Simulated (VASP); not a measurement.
System: TbO2, 6 atoms in the cell.

The calculation used r²SCAN, plane waves, standard recommended PAW potentials, 4f in the valence (VASP).

Cutoff 520 eV; orbitals from an earlier step on the same cell; potentials Tb O; PREC = Accurate; k-mesh 4×4×3 Γ-centred; Fermi–Dirac smearing of 0.05 eV; starting moments Tb1 7, Tb2 -7 μB; no spin–orbit coupling.

```yaml
crystal:
  lattice:
    - [3.69110, 0.00000, 0.00000]
    - [0.00000, 3.69110, 0.00000]
    - [0.00000, 0.00000, 5.22000]
  atoms:
    - { symbol: Tb, position: [0.00000, 0.00000, 0.00000] }
    - { symbol: Tb, position: [0.50000, 0.50000, 0.50000] }
    - { symbol: O, position: [0.00000, 0.50000, 0.25000] }
    - { symbol: O, position: [0.50000, 0.00000, 0.25000] }
    - { symbol: O, position: [0.00000, 0.50000, 0.75000] }
    - { symbol: O, position: [0.50000, 0.00000, 0.75000] }
```
Lattice in Å, positions in fractions of it.

What pressure does the calculation give?

The pressure is 6.19 GPa, so at these settings the cell is compressed and would expand.

What net moment does the cell keep?

0.00 μB per cell.

Metal or insulator on this mesh?

Gapped, with 0.46 eV between the highest filled and lowest empty level on the mesh.

VASP prints the stress at a fixed plane-wave basis, so it holds the Pulay stress of this cutoff.

A gap read on the mesh is an upper bound of this method's gap, since the mesh can miss a band edge. The k-mesh is modest, so these values aren't fully converged in k. Spin–orbit coupling is left out; with heavy elements it can shift the gap and split levels by tenths of an eV. With an open f shell the self-consistent state may not be the lowest one. Potentials made with PBE were used with another functional. Semilocal functionals give gaps that mostly lie well below measured ones.

The VASP run behind this (6 atoms in its input) needed 3.3 min of wall time on one MPI rank (processor not recorded). Command: `vasp_std`. The host was shared with other jobs, which can slow a run.
